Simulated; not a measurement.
Method: DFT PBE, scalar-relativistic, plane waves, PAW. All cells share a 420 eV cutoff and Γ-centred k meshes spaced at most about 0.3 Å⁻¹ (about 0.25 or finer for metals, 2π included). Spin is collinear in cells that carry moments; the others ran without spin or lost their moments.

Each guess is relaxed in cell and atoms at zero pressure, on a coarse mesh first where it starts far from rest and then on a converged one. The steps can't lower the symmetry of the start, but it can rise. Energies are static (0 K, no zero-point motion).

Two unrelaxed guesses for ZrIn₂S₂:

A.

Space group C2/m (No. 12). a = 6.256 Å, b = 6.271 Å, c = 6.127 Å, α = 90.00°, β = 120.64°, γ = 90.00°
```
atom  site  symmetry       x       y       z
  Zr    2c       2/m  0.0000  0.0000  0.5000
  In    4g         2  0.5000  0.7522  0.0000
   S    4i         m  0.3773  0.0000  0.2578
```

B.

Space group P-3m1 (No. 164). a = 4.468 Å, b = 4.468 Å, c = 7.421 Å, α = 90.00°, β = 90.00°, γ = 120.00°
```
atom  site  symmetry       x       y       z
  Zr    1a      -3m. 0.0000  0.0000  0.0000
  In    2d       3m. 0.3333  0.6667  0.2520
   S    2d       3m. 0.3333  0.6667  0.6319
```

Question: Where do they end, and which end is lower?

Answer: B ends lower, by 0.55 eV/atom. A: C2/m at 20.7 Å³/atom → C2/m at 25.5 Å³/atom; B: P-3m1 at 25.7 Å³/atom → P-3m1 at 24.4 Å³/atom. Counting S atoms around In and Zr (those within 1.25 times the shortest such distance or 1.15 times the sum of covalent radii, 1.27 where that leaves under three; a plus sign parts nearer from farther groups; the shortest distance is added where it exceeds 1.18 times the sum of covalent radii), the end of A has Zr 2+4, In 4 from 3.3 Å and the end of B has Zr 6, In 3 from 3.4 Å. End of A. Conventional cell: a = 6.258 Å, b = 5.249 Å, c = 7.818 Å, β = 97.1°. Around Zr lie 2 S at 2.49 Å and 4 S at 3.03 Å; In is surrounded by 2 In at 2.62–2.63 Å; S is surrounded by 1 Zr at 2.49 Å, 2 Zr at 3.03 Å and 1 S at 3.03 Å. End of B. Conventional cell: a = 3.548 Å, c = 11.205 Å. Zr has 6 S at 2.58 Å; In has 3 S at 3.35 Å and 9 In at 3.45–3.55 Å; S has 3 Zr at 2.58 Å and 3 In at 3.35 Å.

Ends held by symmetry can be saddle points. The magnetic state reached may not be the lowest. Some structure types and database cells were kept out of the candidates from the start, so a known form may be missing.
